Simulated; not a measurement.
All numbers below come from DFT PBE, scalar-relativistic, plane waves, PAW. Settings: cutoff 420 eV, Γ-centred meshes spaced at most about 0.3 Å⁻¹, and about 0.25 Å⁻¹ or finer for metals (2π included), Gaussian smearing. Spin is collinear in cells that carry moments; the others ran without spin or lost their moments.

Each guess is relaxed in cell and atoms at zero pressure, on a coarse mesh first where it starts far from rest and then on a converged one. The steps can't lower the symmetry of the start, but it can rise. Energies are static (0 K, no zero-point motion).

Two unrelaxed guesses for Ge3PdRu:

A.

```
Ge Ru Pd
1.0
     4.27907    0.00000    0.00000
     0.00000    4.27907    0.00000
     0.00000    0.00000    4.27907
Ge Ru Pd
3 1 1
Direct
  0.50000 0.50000 0.00000
  0.50000 0.00000 0.50000
  0.00000 0.50000 0.50000
  0.50000 0.50000 0.50000
  0.00000 0.00000 0.00000
```

B.

```
Ge Ru Pd
1.0
     4.11490    0.00000    0.00000
     0.00000    4.11490    0.00000
     0.00000    0.00000    4.11490
Ge Ru Pd
3 1 1
Direct
  0.00000 0.00000 0.50000
  0.00000 0.50000 0.00000
  0.50000 0.00000 0.00000
  0.50000 0.50000 0.50000
  0.00000 0.00000 0.00000
```

Question: Where do they end, and which end is lower?

Answer: A ends lower, by 0.62 eV/atom. A: Pm-3m at 15.7 Å³/atom → Pm-3m (antiperovskite type) at 21.2 Å³/atom; B: Pm-3m at 13.9 Å³/atom → Pm-3m (antiperovskite type) at 21.7 Å³/atom. Counting Ge atoms around Pd and Ru (those within 1.25 times the shortest such distance or 1.15 times the sum of covalent radii; the shortest distance is added where it is long for a bond), the end of A has Ru 6, Pd 12 from 3.3 Å and the end of B has Pd 6, Ru 12 from 3.4 Å. End of A. Conventional cell: a = 4.731 Å. Ge has 2 Ru at 2.37 Å, 4 Pd at 3.35 Å and 8 Ge at 3.35 Å; around Ru lie 6 Ge at 2.37 Å; Pd has 12 Ge at 3.35 Å. End of B. Conventional cell: a = 4.773 Å. Around Ge lie 2 Pd at 2.39 Å, 4 Ru at 3.37 Å and 8 Ge at 3.37 Å; Pd has 6 Ge at 2.39 Å; Ru is surrounded by 12 Ge at 3.37 Å.

Ends held by symmetry can be saddle points. Neither end is the lowest form computed: that has space group P4/mmm (No. 123) and lies 91 meV/atom below the better end. Even the lowest of the cells shown lies +0.34 eV/atom against the elements. The magnetic state reached may not be the lowest. Some types were kept out of the candidates beforehand, so the set may lack a known form.
